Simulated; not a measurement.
MoP:

```
Mo P
1.0
     0.00000    2.47573    2.47573
     2.47573    0.00000    2.47573
     2.47573    2.47573    0.00000
Mo P
1 1
Direct
  0.50000 0.50000 0.50000
  0.00000 0.00000 0.00000
```

The cell was built by a generator and needn't be a form met in nature.

| Quantity | Value |
| --- | --- |
| Program | unnamed code |
| Task | relaxation of cell and atoms |
| Functional | B3LYP |
| Potentials or basis | built-in PAW |
| Cutoff | 420 eV (not typed: the program's choice for these potentials) |
| k mesh | 5 × 5 × 5 |
| Occupations | fermi-dirac, width 0.05 eV |
| Spin | no spin polarisation |

At the start: volume 15.17 Å³/atom.

How do energy, volume and symmetry change on relaxing?

It ends after 4 steps and the volume is 15.47 Å³/atom (+2.0 %); space group Fm-3m (No. 225, to 0.05 Å).

The path:
```
step  energy change (eV)  largest force (eV/Å)  volume (Å³)
   1              0.0000                0.0000        30.35
   2             -0.0064                0.0000        31.06
   3             -0.0067                0.0000        30.95
   4             -0.0068                0.0000        30.95
```

Final structure:
```yaml
crystal:
  lattice:
    - [0.00000, 2.49186, 2.49186]
    - [2.49186, 0.00000, 2.49186]
    - [2.49186, 2.49186, 0.00000]
  atoms:
    - { symbol: Mo, position: [0.50000, 0.50000, 0.50000] }
    - { symbol: P, position: [0.00000, 0.00000, 0.00000] }
```

Caveat: the k mesh is coarse (spacing up to 0.44 Å⁻¹), so the values aren't converged, least of all with exact exchange; the plane-wave basis is chosen anew once the cell has moved, so the energies of steps on either side of that aren't comparable; the PAW data sets come from PBE, with cores solved anew for the run's functional, which leaves a small shift of forces and pressure.

Time and hardware: the B3LYP cell relaxation behind this (2 atoms in its input) took 34 s of wall time on one NVIDIA H100 GPU, with 2 threads of AMD EPYC 7R13 (Zen 3). The host was shared, so the time is rough. The program was a development build.
